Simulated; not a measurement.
Molecular dynamics on a 2×2×2 supercell (32 atoms) of MgZnO2 (ordering on rocksalt), relaxed with r2SCAN. Forces come from r2SCAN: Langevin thermostat and barostat (NPT), 1700 K, steps of 1.5 fs. Spin polarisation is off, nuclei are classical, and the run is far too short for thermal averages. The structure comes from a prototype and may be hypothetical.

```yaml
crystal:
  lattice:
    - [5.9986277009, 0.0, 0.0]
    - [0.0, 5.9986277009, 0.0]
    - [0.0, 0.0, 8.4680971866]
  atoms:
    - { symbol: Mg, position: [0.0, 0.0, 0.0] }
    - { symbol: O, position: [0.0, 0.0, 0.25] }
    - { symbol: Zn, position: [0.25, 0.25, 0.25] }
    - { symbol: O, position: [0.25, 0.25, 0.0] }
    - { symbol: Mg, position: [0.0, 0.0, 0.5] }
    - { symbol: O, position: [0.0, 0.0, 0.75] }
    - { symbol: Zn, position: [0.25, 0.25, 0.75] }
    - { symbol: O, position: [0.25, 0.25, 0.5] }
    - { symbol: Mg, position: [0.0, 0.5, 0.0] }
    - { symbol: O, position: [0.0, 0.5, 0.25] }
    - { symbol: Zn, position: [0.25, 0.75, 0.25] }
    - { symbol: O, position: [0.25, 0.75, 0.0] }
    - { symbol: Mg, position: [0.0, 0.5, 0.5] }
    - { symbol: O, position: [0.0, 0.5, 0.75] }
    - { symbol: Zn, position: [0.25, 0.75, 0.75] }
    - { symbol: O, position: [0.25, 0.75, 0.5] }
    - { symbol: Mg, position: [0.5, 0.0, 0.0] }
    - { symbol: O, position: [0.5, 0.0, 0.25] }
    - { symbol: Zn, position: [0.75, 0.25, 0.25] }
    - { symbol: O, position: [0.75, 0.25, 0.0] }
    - { symbol: Mg, position: [0.5, 0.0, 0.5] }
    - { symbol: O, position: [0.5, 0.0, 0.75] }
    - { symbol: Zn, position: [0.75, 0.25, 0.75] }
    - { symbol: O, position: [0.75, 0.25, 0.5] }
    - { symbol: Mg, position: [0.5, 0.5, 0.0] }
    - { symbol: O, position: [0.5, 0.5, 0.25] }
    - { symbol: Zn, position: [0.75, 0.75, 0.25] }
    - { symbol: O, position: [0.75, 0.75, 0.0] }
    - { symbol: Mg, position: [0.5, 0.5, 0.5] }
    - { symbol: O, position: [0.5, 0.5, 0.75] }
    - { symbol: Zn, position: [0.75, 0.75, 0.75] }
    - { symbol: O, position: [0.75, 0.75, 0.5] }
kpoints:
  mp_grid: { grid: [2, 2, 2] }
hamiltonian:
  xc: r2scan
scf:
  occupations: { method: fermi_dirac, width: 0.146 }
md:
  ensemble: npt_langevin
  temperature: 1700
  timestep: 1.5
  n_steps: 30
  initial_velocities: maxwell_boltzmann
  seed: 6340
```

Command: `dft run input.yaml --threads 4 --pin off --max-ram 3686MiB --backend cpu --events-out ev --progress --plain --runs-dir out`. It ended after 7.6 min on 4 threads of Arm Neoverse V1, on a shared host; peak host memory 2.4 GiB.

```tsv
step	t (fs)	T (K)	free energy F from step 0 (meV/atom)	kinetic energy (meV/atom)	pressure (GPa)	volume (Å³/atom)	largest force (eV/Å)
0	0	1647	0.0	212.9	2.40	9.52	0.00
1	1.5	1578	2.8	204.0	2.42	9.52	0.56
2	3	1484	10.8	191.8	2.59	9.52	1.09
3	4.5	1420	23.4	183.6	2.97	9.52	1.62
4	6	1336	40.0	172.7	3.49	9.52	2.13
5	7.5	1188	59.3	153.6	4.04	9.53	2.60
6	9	1110	80.1	143.5	4.73	9.53	3.03
7	10.5	1003	101.9	129.7	5.43	9.53	3.44
8	12	855	123.2	110.5	6.08	9.54	3.83
9	13.5	797	142.1	103.0	6.79	9.54	4.17
10	15	660	157.0	85.2	7.31	9.54	4.43
11	16.5	648	166.1	83.7	7.84	9.54	4.60
12	18	620	168.8	80.1	8.12	9.54	4.68
13	19.5	616	166.6	79.6	8.25	9.54	4.66
14	21	665	161.4	85.9	8.29	9.54	4.49
15	22.5	730	154.7	94.3	8.21	9.54	4.20
16	24	806	146.8	104.2	8.01	9.55	3.83
17	25.5	867	138.0	112.0	7.65	9.56	3.41
18	27	872	130.1	112.7	7.18	9.57	2.99
19	28.5	918	123.7	118.6	6.77	9.58	2.74
20	30	1023	118.5	132.2	6.42	9.60	3.04
21	31.5	1029	115.4	133.0	5.97	9.62	3.44
22	33	1042	113.6	134.6	5.56	9.63	3.78
```

The temperature starts at 1647 K, is lowest at step 13 (616 K, 19.5 fs) and ends at 1042 K. The thermostat hasn't had time to restore it. The atoms start on their lattice sites with kinetic energy alone, so much of it first passes into potential energy. The job's limit cut the run after 22 of 30 steps.

Positions (Å) and forces (eV/Å) at step 22:
```
cell (Å): 6.022 0.000 0.000; 0.000 6.022 0.000; 0.000 0.000 8.501
Mg   0.084   0.040   0.042    -0.402  -1.093  -0.302
O   -0.045  -0.184   2.197    -0.502   1.668  -1.113
Zn   1.427   1.578   2.268     0.543   0.001  -3.276
O    1.571   1.447  -0.020    -0.712  -0.398   0.600
Mg  -0.239   0.087   4.206     2.443  -0.549   0.358
O   -0.107  -0.050   6.294     0.838   0.367   0.871
Zn   1.458   1.351   6.389     0.479   0.157  -0.404
O    1.416   1.388   4.033     1.106   1.388   3.332
Mg  -0.099   2.928   0.058     1.090   1.149  -0.697
O    0.229   3.170   2.029    -0.821  -1.130   0.566
Zn   1.490   4.667   2.043     0.787  -0.829   0.298
O    1.490   4.396  -0.136    -0.044   1.090  -0.281
Mg   0.236   3.122   4.232    -1.489  -0.220  -0.306
O    0.152   2.796   6.237    -0.689   0.610   0.836
Zn   1.502   4.402   6.267     0.127   0.177   2.056
O    1.563   4.674   4.452    -0.026  -1.249  -2.283
Mg   3.042  -0.055  -0.058    -0.272   0.048  -0.002
O    2.906   0.012   2.166     0.676   0.515  -0.710
Zn   4.506   1.665   2.111    -0.004  -0.149  -0.464
O    4.553   1.440   0.056     0.167   0.081   0.360
Mg   3.123   0.249   4.233    -1.421  -1.506   0.208
O    3.061   0.211   6.289    -0.190  -0.682   0.547
Zn   4.615   1.441   6.452    -0.468   1.063  -0.461
O    4.692   1.707   4.029    -1.606  -0.491   0.766
Mg   2.943   2.917  -0.083     0.241   0.719   0.192
O    3.192   3.160   2.070    -0.976  -0.472   0.282
Zn   4.427   4.676   2.095     0.148  -0.695   0.111
O    4.440   4.466  -0.101     0.610   0.128   0.231
Mg   3.070   3.092   4.285     0.769   0.819  -0.287
O    3.132   2.944   6.318    -0.080   0.231   0.184
Zn   4.528   4.535   6.390    -0.416  -0.500  -0.290
O    4.475   4.637   4.374     0.095  -0.250  -0.922
```
